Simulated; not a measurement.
NiAs-type WSb

Method: PBE, scalar-relativistic; no spin polarisation; PAW, 420 eV, Γ-centred 10×10×6 mesh, 0.05 eV Gaussian smearing; PAW files: the program's generated set soft_2.

```
W Sb
1.0
     4.40023    0.00000    0.00000
    -2.20011    3.81071    0.00000
     0.00000    0.00000    5.21022
W Sb
2 2
Direct
  0.00000 0.00000 0.00000
  0.00000 0.00000 0.50000
  0.33333 0.66667 0.25000
  0.66667 0.33333 0.75000
```

The cell came from substitution into a structure type; no database entry of this phase was matched, which doesn't show that none exists.

The cell is relaxed to zero pressure at this level.

The cell has space group P6_3/mmc (read at 0.01 Å). In it the stress is 0.00, 0.00, 0.00, 0.00, 0.00, 0.00 GPa and the largest force component 0.000 eV/Å. Each change below starts from this cell, without further relaxation. Stress is in GPa, positive in compression, in the order xx, yy, zz, yz, xz, xy; energies are counted from the cell above and are free energies with the smearing's entropy, which match forces and stress in a metal.

Q: What happens when atom 1 (W) is moved by 0.20 Å along y?

A: The energy changes by 194.0 meV per cell, and the force on it along the shift is -2.064 eV/Å (−F/u = 10.32 eV/Å²). Stress: 0.89, 2.17, 0.13, 0.93, 0.00, 0.00.
```
atom  Fx (eV/Å)      Fy      Fz
  W1      0.000  -2.064  -0.065
  W2      0.000   0.278   0.012
 Sb3      0.000   1.083   0.185
 Sb4      0.000   0.702  -0.131
```
In a harmonic crystal the energy would rise by −½F·u = ½ × 10.32 × 0.20² eV = 206.4 meV, close to the run's value; the rest is anharmonic or numerical.

Q: One atom was moved along a Cartesian axis, and these forces appeared. Which atom, and about how far?
```
atom  Fx (eV/Å)     Fy      Fz
  W1      0.000  0.000   0.032
  W2      0.000  0.000   0.142
 Sb3      0.000  0.000  -0.925
 Sb4      0.000  0.000   0.750
```

A: Atom 3 (Sb) is moved by 0.20 Å along z; the energy changes by 93.3 meV per cell.

Q: What stress follows from an engineering strain of -2 % in xx, atoms carried along?

A: 4.38, 1.73, 2.33, 0.00, 0.00, 0.00 GPa; the energy changes by 23.4 meV per cell.
| atom | Fx (eV/Å) | Fy | Fz |
| --- | --- | --- | --- |
| W1 | 0.000 | 0.000 | 0.000 |
| W2 | 0.000 | 0.000 | 0.000 |
| Sb3 | 0.000 | -0.248 | 0.000 |
| Sb4 | 0.000 | 0.248 | 0.000 |
The change of the stress over the strain gives a clamped-atom stiffness of about 219 GPa for this component, a secant value that lies under the elastic constant in tension and over it in compression, by several per cent for each per cent of strain.
In a harmonic crystal the energy would rise by V(½Cε² − σ₀ε), with σ₀ the stress of the unstrained cell, = 23.9 meV, which matches.

Q: What stress follows from an engineering strain of 3 % in yy, atoms carried along?

A: -2.20, -5.60, -2.90, 0.00, 0.00, 0.00 GPa; the energy changes by 47.7 meV per cell.
```tsv
atom	Fx (eV/Å)	Fy	Fz
W1	0.000	0.000	0.000
W2	0.000	0.000	0.000
Sb3	0.000	-0.265	0.000
Sb4	0.000	0.265	0.000
```
The change of the stress over the strain gives a clamped-atom stiffness of about 187 GPa for this component, a secant value that lies under the elastic constant in tension and over it in compression, by several per cent for each per cent of strain.
In a harmonic crystal the energy would rise by V(½Cε² − σ₀ε), with σ₀ the stress of the unstrained cell, = 45.8 meV, close to the run's value; the rest has the sign of the anharmonic part, which a secant stiffness overstates.

Q: All atoms and the cell are disturbed at random:
```xyz
4
Lattice="4.4109 0.0073 0.0181 -2.1992 3.7643 -0.0044 0.0214 0.0064 5.2126" Properties=species:S:1:pos:R:3 pbc="T T T"
W     0.0719   -0.2278    0.0234
W    -0.0413    0.0073    2.4309
Sb    0.0523    2.7807    1.3996
Sb    2.1609    1.2210    3.9787
```
Give the energy change, the stress and the forces.

A: 930.4 meV per cell; stress 11.69, 3.96, 8.34, 2.59, 1.17, 3.00 GPa.
```tsv
atom	Fx (eV/Å)	Fy	Fz
W1	-0.595	2.401	-1.500
W2	1.039	1.139	2.055
Sb3	-0.924	-2.806	-0.287
Sb4	0.481	-0.734	-0.267
```

Q: All atoms and the cell are disturbed at random:
```
CELL_PARAMETERS angstrom
4.39384 0.00669 -0.07537
-2.19112 3.79619 0.02887
-0.08925 -0.01205 5.32283
ATOMIC_POSITIONS crystal
W 0.99711 0.00347 0.00437
W 0.00476 0.99841 0.49776
Sb 0.32333 0.65638 0.24787
Sb 0.67480 0.34174 0.75001
```
Give the energy change, the stress and the forces.

A: 90.3 meV per cell; stress -2.64, 0.13, -5.31, 0.47, 3.30, -0.83 GPa.
```
atom  Fx (eV/Å)      Fy      Fz
  W1      0.162  -0.219  -0.065
  W2     -0.225   0.041   0.049
 Sb3      0.244   0.446   0.083
 Sb4     -0.181  -0.268  -0.066
```

Spin–orbit coupling, which matters for such heavy elements, is left out.

Cost: 7 timed runs behind this (PBE single point; inputs of 4 atoms) needed 8.9 to 39 s of wall time each (median 31 s), on 2 threads of Arm Neoverse V2. Launch command: `dft run input.yaml --threads 2 --pin off --max-ram 2662MiB --backend cpu --events-out ev --progress --plain --runs-dir out`. The hosts were shared, and the program was a development build.
